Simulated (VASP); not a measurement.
Input of a VASP 6.6.1 run:

Contents of INCAR:

```
PREC = Accurate
ENCUT = 520
EDIFF = 1E-6
ISMEAR = 0
SIGMA = 0.05
LREAL = F
LASPH = T
NELM = 80
ALGO = Normal
ISIF = 2
LWAVE = F
LCHARG = F
GGA = CA
IBRION = 2
NSW = 60
EDIFFG = -0.005
```

KPOINTS

```
Automatic mesh
0
Gamma
  1 1 1
```

Contents of POSCAR:

```
HF
1.0
   10.0000000000      0.0000000000      0.0000000000
    0.0000000000     10.5000000000      0.0000000000
    0.0000000000      0.0000000000     11.0000000000
F H
1 1
Direct
    0.5000000000      0.5000000000      0.5424495909
    0.5000000000      0.5000000000      0.4575504091
```

Potentials or basis: VASP PAW LDA potentials, release 64 (F, H).

The run is started by

```console
$ cat potpaw_LDA.64/F/POTCAR potpaw_LDA.64/H/POTCAR > POTCAR
$ mpirun -np 1 vasp_std > vasp.out
```

**Question.** Estimate the gap between the frontier levels.

**Answer.** 8.64 eV.

**Question.** What does it give for the energy gained by relaxing?

**Answer.** 0.6 meV/atom.

Step by step:
```
step  energy change (eV)  largest force (eV/Å)  pressure (GPa)
   1              0.0000                0.3671            0.01
   2              0.0208                1.4565           -0.07
   3             -0.0012                0.0011           -0.01
```

A hybrid or GW would open this gap; LDA tends to underestimate it.

The LDA relaxation behind this (2 atoms in its input) took 62 s (wall time) on one MPI rank of Intel Xeon Platinum 8488C (Sapphire Rapids). The host was shared with other jobs, which can slow a run.
